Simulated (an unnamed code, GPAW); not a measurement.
# SnPbSe₂ with PBE in single-zeta orbitals from a Python script

These are simulated results from GPAW 26.7.0, not measurements. The cell was built from a prototype and was relaxed with r2SCAN in plane waves (unnamed code). It may be hypothetical. All runs are without spin polarisation.

Space group P4/mmm (No. 123), tetragonal; a = 4.308 Å, c = 6.115 Å in the conventional setting, 28.37 Å³ an atom. Around Sn lie 6 Se at 3.05–3.06 Å; around Se lie 4 Pb at 3.05 Å and 2 Sn at 3.06 Å; around Pb lie 6 Se at 3.05–3.06 Å; around Se lie 4 Sn at 3.05 Å and 2 Pb at 3.06 Å.

The basis is minimal: single zeta, one radial function for each shell that the log's basis lists. It describes the filled bands fairly and the empty ones poorly.

run.py reads:

```python
import json
from ase import Atoms
from gpaw import GPAW, PW, FermiDirac

atoms = Atoms(['Sn', 'Se', 'Pb', 'Se'],
              cell=[[4.308306, 0.0, 0.0], [0.0, 4.308306, 0.0], [0.0, 0.0, 6.114703]],
              scaled_positions=[[-0.0, -0.0, 0.0], [0.0, -0.0, 0.5], [0.5, 0.5, 0.5], [0.5, 0.5, 0.0]],
              pbc=True)
calc = GPAW(mode='lcao', basis='sz(dzp)', h=0.2, xc='PBE', kpts={'size': (4, 4, 4), 'gamma': True},
            occupations=FermiDirac(0.02), maxiter=100, legacy_gpaw=True, txt='gpaw.txt')
atoms.calc = calc
res = {'energy': atoms.get_potential_energy(force_consistent=True)}
res['electrons'] = calc.get_number_of_electrons()
res['k'] = calc.get_ibz_k_points().tolist()
res['levels'] = [calc.get_eigenvalues(kpt=i).tolist() for i in range(len(res['k']))]
points = [[0.0, 0.0, 0.0], [0.0, 0.5, 0.0], [0.5, 0.5, 0.0], [0.0, 0.0, 0.5], [0.0, 0.5, 0.5], [0.5, 0.5, 0.5], [0.05, 0.5, 0.5]]
bands = calc.fixed_density(kpts=points, symmetry='off', txt='bands.txt')
res['points'] = [bands.get_eigenvalues(kpt=i).tolist() for i in range(len(points))]
json.dump(res, open('results.json', 'w'))
print('free energy (eV):', round(res['energy'], 5))
```

Command: `python run.py`.

The log gpaw.txt, trimmed of paths, versions and times, then the last line on the terminal. An iter line gives the energy in eV and the logarithms of the changes of orbitals (plane waves alone) and density (c: converged):

```
___ ___ ___ _ _ _
 |   |   |_  | | | |

 | | | | | . | | | |

 |__ |  _|___|_____|  26.7.0
 |___|_|

Input parameters:
  basis: sz(dzp)
  h: 0.2
  kpts: {gamma: True,
         size: (4, 4, 4)}
  maxiter: 100
  mode: lcao
  occupations: {fixmagmom: False,
                name: fermi-dirac,
                width: 0.02}
  xc: PBE

System changes: positions, numbers, cell, pbc, initial_charges, initial_magmoms

Initialize ...

species:
  Sn:
    name:    Tin
    Z:       50.0
    valence: 14
    core:    36
    charge:  0.0  # [|e|]
    compensation charges:
      type: gauss
      rc: 0.38  # [Å]
      lmax: 2
    cutoffs:
      filter: 2.23  # [Å]
      core: 2.35  # [Å]
    projectors
    | kind |    occ | energy [eV] | rcut [Å] |

    |------|--------|-------------|----------|

    |   5s |  2.000 |     -10.538 |    1.201 |

    |   5p |  2.000 |      -3.696 |    1.270 |

    |   4d | 10.000 |     -25.845 |    1.185 |

    |    s |        |      16.674 |    1.201 |

    |    p |        |      23.515 |    1.270 |

    |    d |        |       1.367 |    1.185 |

    LCAO basis set for Sn:
      Name: sz(dzp)
      Number of radial functions: 3
      Number of spherical harmonics: 9
        l=0, rc=7.1250 Bohr: 5s-sz confined orbital
        l=1, rc=9.5469 Bohr: 5p-sz confined orbital
        l=2, rc=4.0625 Bohr: 4d-sz confined orbital
      Number of RI-basis functions 0

  Se:
    name:    Selenium
    Z:       34.0
    valence: 6
    core:    28
    charge:  0.0  # [|e|]
    compensation charges:
      type: gauss
      rc: 0.27  # [Å]
      lmax: 2
    cutoffs:
      filter: 1.77  # [Å]
      core: 2.67  # [Å]
    projectors
    | kind |    occ | energy [eV] | rcut [Å] |

    |------|--------|-------------|----------|

    |   4s |  2.000 |     -17.277 |    0.847 |

    |   4p |  4.000 |      -6.512 |    1.005 |

    |    s |        |       9.935 |    0.847 |

    |    p |        |      20.699 |    1.005 |

    |    d |        |       0.000 |    0.847 |

    LCAO basis set for Se:
      Name: sz(dzp)
      Number of radial functions: 2
      Number of spherical harmonics: 4
        l=0, rc=5.7344 Bohr: 4s-sz confined orbital
        l=1, rc=7.2656 Bohr: 4p-sz confined orbital
      Number of RI-basis functions 0

  Pb:
    name:    Lead
    Z:       82.0
    valence: 14
    core:    68
    charge:  0.0  # [|e|]
    compensation charges:
      type: gauss
      rc: 0.38  # [Å]
      lmax: 2
    cutoffs:
      filter: 2.36  # [Å]
      core: 2.43  # [Å]
    projectors
    | kind |    occ | energy [eV] | rcut [Å] |

    |------|--------|-------------|----------|

    |   6s |  2.000 |     -11.969 |    1.259 |

    |   6p |  2.000 |      -3.506 |    1.275 |

    |   5d | 10.000 |     -21.211 |    1.217 |

    |    s |        |      15.243 |    1.259 |

    |    p |        |      23.705 |    1.275 |

    |    d |        |       6.001 |    1.217 |

    LCAO basis set for Pb:
      Name: sz(dzp)
      Number of radial functions: 3
      Number of spherical harmonics: 9
        l=0, rc=6.8438 Bohr: 6s-sz confined orbital
        l=1, rc=9.8125 Bohr: 6p-sz confined orbital
        l=2, rc=4.5156 Bohr: 5d-sz confined orbital
      Number of RI-basis functions 0

Reference energy: -867492.220932  # eV

Spin-paired calculation

Convergence criteria:
 Maximum [total energy] change in last 3 cyles: 0.0005 eV / valence electron
 Maximum integral of absolute [dens]ity change: 0.0001 electrons / valence electron
 Maximum integral of absolute [eigenst]ate change: 4e-08 eV^2 / valence electron
 Maximum number of scf [iter]ations: 100
 (Square brackets indicate name in SCF output, whereas a 'c' in
 the SCF output indicates the quantity has converged.)

Symmetries present (total): 16

  ( 1  0  0)  ( 1  0  0)  ( 1  0  0)  ( 1  0  0)  ( 0  1  0)  ( 0  1  0)
  ( 0  1  0)  ( 0  1  0)  ( 0 -1  0)  ( 0 -1  0)  ( 1  0  0)  ( 1  0  0)
  ( 0  0  1)  ( 0  0 -1)  ( 0  0  1)  ( 0  0 -1)  ( 0  0  1)  ( 0  0 -1)

  ( 0  1  0)  ( 0  1  0)  ( 0 -1  0)  ( 0 -1  0)  ( 0 -1  0)  ( 0 -1  0)
  (-1  0  0)  (-1  0  0)  ( 1  0  0)  ( 1  0  0)  (-1  0  0)  (-1  0  0)
  ( 0  0  1)  ( 0  0 -1)  ( 0  0  1)  ( 0  0 -1)  ( 0  0  1)  ( 0  0 -1)

  (-1  0  0)  (-1  0  0)  (-1  0  0)  (-1  0  0)
  ( 0  1  0)  ( 0  1  0)  ( 0 -1  0)  ( 0 -1  0)
  ( 0  0  1)  ( 0  0 -1)  ( 0  0  1)  ( 0  0 -1)

64 k-points: 4 x 4 x 4 Monkhorst-Pack grid + [1/8,1/8,1/8]
18 k-points in the irreducible part of the Brillouin zone
       k-points in crystal coordinates                weights
   0:     0.00000000    0.00000000    0.00000000          1/64
   1:     0.00000000    0.00000000    0.25000000          2/64
   2:     0.00000000    0.00000000    0.50000000          1/64
   3:     0.25000000    0.00000000    0.00000000          4/64
   4:     0.25000000    0.00000000    0.25000000          8/64
   5:     0.25000000    0.00000000    0.50000000          4/64
   6:     0.25000000    0.25000000    0.00000000          4/64
   7:     0.25000000    0.25000000    0.25000000          8/64
   8:     0.25000000    0.25000000    0.50000000          4/64
   9:     0.50000000    0.00000000    0.00000000          2/64
          ...
  17:     0.50000000    0.50000000    0.50000000          1/64

Wave functions: LCAO
  Diagonalizer: Serial LAPACK
  Atomic Correction: dense with blas
  Data-type: complex

Occupation numbers: Fermi-Dirac:
  width: 0.0200  # eV

Eigensolver
   LCAO using direct dense diagonalizer

Densities:
  Coarse grid: 20*20*32 grid
  Fine grid: 40*40*64 grid
  Total Charge: 0.000000

Density mixing:
  Method: separate
  Backend: msr1
  Linear mixing parameter: 0.05
  old densities: 10
  Width of damping distribution: 1.1
  Damping of long wavelength oscillations: 20

Hamiltonian:
  XC and Coulomb potentials evaluated on a 40*40*64 grid
  Using the PBE Exchange-Correlation functional
  Interpolation: tri-quintic (5. degree polynomial)
  Poisson solver: FastPoissonSolver using
    Stencil: 6*3+1=19 point O(h^6) finite-difference Laplacian
    FFT axes: [np.int64(0), np.int64(1), np.int64(2)]
    FST axes: []

XC parameters: PBE with 2 nearest neighbor stencil

Total number of cores used: 1

Number of atoms: 4
Number of atomic orbitals: 26
Number of bands in calculation: 26
Number of valence electrons: 40
Bands to converge: occupied

... initialized

Initializing position-dependent things.

Density initialized from atomic densities
    .----------.
   /|          |

  / |          |

 *  |          |

 |  |          |

 |  |   Pb     |

 |  |          |

 Se |          |

 |  .----------.
 | /    Se    /
 |/          /
 Sn---------*
Positions:
   0 Sn     0.000000    0.000000    0.000000    ( 0.0000,  0.0000,  0.0000)
   1 Se     0.000000    0.000000    3.057352    ( 0.0000,  0.0000,  0.0000)
   2 Pb     2.154153    2.154153    3.057352    ( 0.0000,  0.0000,  0.0000)
   3 Se     2.154153    2.154153    0.000000    ( 0.0000,  0.0000,  0.0000)

Unit cell:
           periodic     x           y           z      points  spacing
  1. axis:    yes    4.308306    0.000000    0.000000    20     0.2154
  2. axis:    yes    0.000000    4.308306    0.000000    20     0.2154
  3. axis:    yes    0.000000    0.000000    6.114703    32     0.1911

  Lengths:   4.308306   4.308306   6.114703
  Angles:   90.000000  90.000000  90.000000

Effective grid spacing dv^(1/3) = 0.2070

iter:   1   -14.113071        c
iter:   2   -14.064438        c -1.37
iter:   3   -13.874189        c -1.41
iter:   4   -13.870544        c -2.18
iter:   5   -13.869267c       c -2.41
iter:   6   -13.869255c       c -3.57
iter:   7   -13.869258c       c -4.49c

Converged after 7 iterations.

Energy contributions relative to reference atoms: (reference = -867492.220932)

Kinetic:       +132.431701
Potential:     -123.654894
External:        +0.000000
XC:             -22.857734
Entropy (-ST):   -0.001119
Local:           +0.212228
SIC:             +0.000000
--------------------------
Free energy:    -13.869817
Extrapolated:   -13.869258

Showing only first 2 kpts
 Kpt  Band  Eigenvalues  Occupancy
  0    18      4.13696    2.00000
  0    19      4.17333    2.00000
  0    20     10.67739    0.00000
  0    21     10.73808    0.00000

  1    18      3.90052    2.00000
  1    19      5.05325    2.00000
  1    20      8.79897    0.00000
  1    21     10.71847    0.00000

Fermi level: 6.44908

Gap: 0.065 eV
Transition (v -> c):
  (s=0, k=11, n=19, [0.50, 0.00, 0.50]) -> (s=0, k=11, n=20, [0.50, 0.00, 0.50])
No difference between direct/indirect transitions

free energy (eV): -13.86982
```

The gap in the log is over the mesh alone; results.json adds the listed points. PBE in single-zeta orbitals gives no gap (an overlap of 0.09 eV at the points read). On the same cell, plane-wave PBE (unnamed code, 6×6×4 k points and the special points) gives no gap (an overlap of 0.10 eV at the points read) and r2SCAN a gap of 0.06 eV; on shared hosts these took about 15 and 35 core-seconds on the 4-atom cell. Spin-orbit coupling, left out in all these runs, can cut or reorder the gap by tenths of an eV, up to about 1 eV with Pb or Bi.

Spin-orbit coupling is left out; in compounds of Pb, Bi, Tl or Hg it can lower a gap by up to about 1 eV, split its edges or invert the bands.
